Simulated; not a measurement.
# Cd, beta-Sn type: geometry optimisation

The calculation used DFT, LDA (PW92), plane waves (420 eV) with PAW, scalar-relativistic. (PAW data from PBE, frozen cores regenerated.)

k-point mesh 12×12×8, Fermi-Dirac smearing 0.1 eV, no spin polarisation. Cell and atoms relax.

Starting structure:

```xyz
2
Lattice="-2.7482 2.7482 1.5005 2.7482 -2.7482 1.5005 2.7482 2.7482 -1.5005" Properties=species:S:1:pos:R:3 pbc="T T T"
Cd    0.0000    0.0000    0.0000
Cd    0.0000    2.7482    0.7502
```

Question: The pressure at the start is -0.4 GPa. By how much does the volume change?

Answer: From 22.66 to 21.06 Å³ per atom, -7.1 %. The final cell has a = 3.268 Å, b = 9.103 Å, c = 2.840 Å, β = 94.17°.

The cell has left the beta-Sn structure type; it ends in C2/c.

Question: How much energy does the relaxation gain?

Answer: 142.6 meV per atom.

Path of the relaxation (the plane waves are chosen anew near the end, which can shift the energy a little):

```csv
step,E − E(final) (meV/atom),V (Å³/atom),P (GPa),max force (eV/Å)
0,142.59,22.665,-0.44,0.001
1,133.12,22.339,0.10,0.005
2,130.27,22.619,-0.63,0.033
3,126.49,22.239,0.16,0.021
4,118.57,22.198,-0.17,0.143
5,94.81,21.582,0.82,0.153
6,82.81,21.750,0.02,0.034
7,78.08,21.637,-0.06,0.007
8,76.86,21.565,0.06,0.009
9,75.63,21.660,-0.86,0.109
10,60.56,21.006,0.58,0.005
11,44.52,20.993,-0.23,0.072
12,37.53,20.867,-0.19,0.027
13,32.75,20.685,0.11,0.001
14,23.17,20.556,0.09,0.021
15,19.92,20.657,-0.15,0.011
16,19.58,20.610,-0.11,0.002
17,19.55,20.591,-0.01,0.002
18,9.27,20.591,1.12,0.004
19,6.17,20.841,0.34,0.013
20,5.03,20.974,0.17,0.007
21,4.50,21.109,-0.05,0.023
22,2.37,21.245,0.00,0.056
23,1.35,21.007,0.52,0.019
24,1.12,21.064,-0.14,0.019
```

The k-point mesh keeps fewer symmetry operations than the starting structure has, so the cell can leave it.

The run behind this (2 atoms in its input) took 4.5 min on 2 threads of Intel Xeon Platinum 8259CL (Skylake/Cascade Lake). The host was shared with other jobs. The program was a development build.
